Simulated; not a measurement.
Level of theory: DFT PBE, scalar-relativistic, plane waves, PAW. All cells share a 420 eV cutoff and Γ-centred k meshes spaced at most about 0.3 Å⁻¹ (about 0.25 or finer for metals, 2π included). No spin polarisation.

All energies are static (0 K, no zero-point motion).

**Question.** Which of these relaxed structures of Cd2Se3 is the lowest in energy?
A.

```xyz
10
Lattice="6.5674 0.0000 0.0000 0.0000 6.5674 0.0000 0.0000 0.0000 6.5674" Properties=species:S:1:pos:R:3 pbc="T T T"
Cd    1.6418    1.6418    1.6418
Cd    1.6418    4.9255    4.9255
Cd    4.9255    4.9255    1.6418
Cd    4.9255    1.6418    4.9255
Se    0.0000    3.2837    3.2837
Se    0.0000    3.2837    0.0000
Se    3.2837    0.0000    3.2837
Se    0.0000    0.0000    3.2837
Se    3.2837    0.0000    0.0000
Se    3.2837    3.2837    0.0000
```

B.

```xyz
5
Lattice="5.2334 0.0000 0.0000 0.0000 5.2334 0.0000 0.0000 0.0000 5.2334" Properties=species:S:1:pos:R:3 pbc="T T T"
Cd    2.6167    2.6167    2.6167
Cd    0.0000    0.0000    0.0000
Se    2.6167    0.0000    0.0000
Se    0.0000    2.6167    0.0000
Se    0.0000    0.0000    2.6167
```

**Answer.** A. The other, B, lies 0.57 eV/atom higher. Forms: A Pn-3m; B Pm-3m. Counting Se atoms around Cd (those within 1.25 times the shortest such distance or 1.15 times the sum of covalent radii, 1.27 where that leaves under three; the shortest distance is added where it exceeds 1.18 times the sum of covalent radii; a slash parts the counts of unlike sites): A has Cd 6; B has Cd 6/12 from 3.7 Å. Both come from invented guesses. The lowest form computed isn't among them: it has space group R-3m (No. 166), 26.0 Å³/atom and lies 221 meV/atom below the best shown.

Cells relaxed within their symmetry can be saddle points. Some structure types and database cells were kept out of the candidates from the start, so a known form may be missing.
